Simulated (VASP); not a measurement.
Set up this calculation in VASP 6.6.1, as the native input.

* Task: single point
* Functional: PBE
* Dispersion: D3(BJ)
* Potentials or basis: VASP PAW PBE potentials, release 64 (Re)
* Cutoff: 520 eV
* k mesh: 19 × 19 × 3
* Occupations: methfessel-paxton, width 0.1 eV
* Spin: no spin polarisation
* Dipole correction: no
* Further INCAR settings: ALGO = Normal; EDIFF = 1e-06; NBANDS = 54

The structure of Re (an interface model) lies in POSCAR:

```
Re                                      
1.0
    2.7757631600      0.0000000000      0.0000000000
   -1.3878815800      2.4038813900      0.0000000000
    0.0000000000      0.0000000000     26.8867914495
  Re            
    12
Direct
     0.0000000000000000    0.0000000000000000    0.9998901321188391
     0.3333330000000032    0.6666669999999968    0.0837719762630463
     0.0000000000000000    0.0000000000000000    0.1662280237369537
     0.3333330000000032    0.6666669999999968    0.2501098678811607
     0.6666669999999968    0.3333330000000032    0.3332234621188414
     0.0000000000000000    0.0000000000000000    0.4171053162630421
     0.6666669999999968    0.3333330000000032    0.4995613537369558
     0.0000000000000000    0.0000000000000000    0.5834431978811631
     0.3333330000000032    0.6666669999999968    0.6665568021188369
     0.6666669999999968    0.3333330000000032    0.7504386462630441
     0.3333330000000032    0.6666669999999968    0.8328946837369580
     0.6666669999999968    0.3333330000000032    0.9167765378811589
```

The cell was built by a generator and needn't be a form met in nature.

The input as run:

INCAR

```
SYSTEM = Re
PREC = Accurate
ENCUT = 520
EDIFF = 1E-6
ISMEAR = 1
SIGMA = 0.1
LREAL = .False.
LASPH = .True.
NELM = 80
ALGO = Normal
ISIF = 2
LWAVE = .False.
LCHARG = .True.
GGA = PE
IVDW = 12
LVHAR = .True.
NBANDS = 54
KPAR = 8
```

KPOINTS

```
regular mesh
0
Gamma
  19 19 3
  0 0 0
```

Potentials or basis: VASP PAW PBE potentials, release 64 (Re).

The run is started by

```sh
$ cat potpaw_PBE.64/Re/POTCAR > POTCAR
$ mpirun -np 8 vasp_std > vasp.out
```

Results of the run:

```json
{"Pressure": "-7.4 GPa", "Largest force": "0.007 eV/Å", "Band gap on the k mesh": "none (metal or under the smearing width)", "Dispersion energy per atom": "-0.645 eV"}
```

Wall time 4.1 min on 8 MPI ranks on Intel(R) Xeon(R) 6975P-C (Granite Rapids), on a shared host, peak memory 0.87 GiB a rank.
